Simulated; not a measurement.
**SnGe₃Te₄ (R3m) at 2 levels of theory**

One geometry, relaxed with PBE; plane waves with PAW potentials, scalar-relativistic. No spin polarisation. Gaps are the least over mesh and band path; pressure is positive in compression.

Space group R3m:H (No. 160). a = 8.609 Å, b = 8.609 Å, c = 11.201 Å, α = 90.00°, β = 90.00°, γ = 120.00°
```json
{"atom": "Sn", "site": "3a", "symmetry": "3m", "x": "0.3333", "y": "0.6667", "z": "0.1753"}
{"atom": "Ge", "site": "9b", "symmetry": ".m", "x": "0.4997", "y": "0.5003", "z": "0.4896"}
{"atom": "Te", "site": "9b", "symmetry": ".m", "x": "0.5029", "y": "0.4971", "z": "0.0265"}
{"atom": "Te", "site": "3a", "symmetry": "3m", "x": "0.3333", "y": "0.6667", "z": "0.6939"}
```

| level | cutoff (eV) | k mesh | gap (eV) | pressure (GPa) |
| --- | --- | --- | --- | --- |
| PBE | 420 | 6×6×6 | 0.14 | 0.0 |

Question: What comes out on the same cell with r2SCAN?

Answer:
```
 level  cutoff (eV)  k mesh  gap (eV)  pressure (GPa)
r2SCAN          500   6×6×6      0.19            -0.9
```

Spin-orbit coupling matters for the bands of heavy elements and is left out.

The structure comes from a generated guess; another structure or a mixture of phases may lie lower.

Wall time of the runs with 8 atoms in the input, where recorded: PBE cell relaxation, 56 s; PBE single point, 3.1 min; r2SCAN single point, 4.5 min. They ran on one thread of Intel Xeon 6975P-C (Granite Rapids). The times give a sense of scale, and aren't a controlled comparison. The hosts were shared with other jobs. The program was a development build.
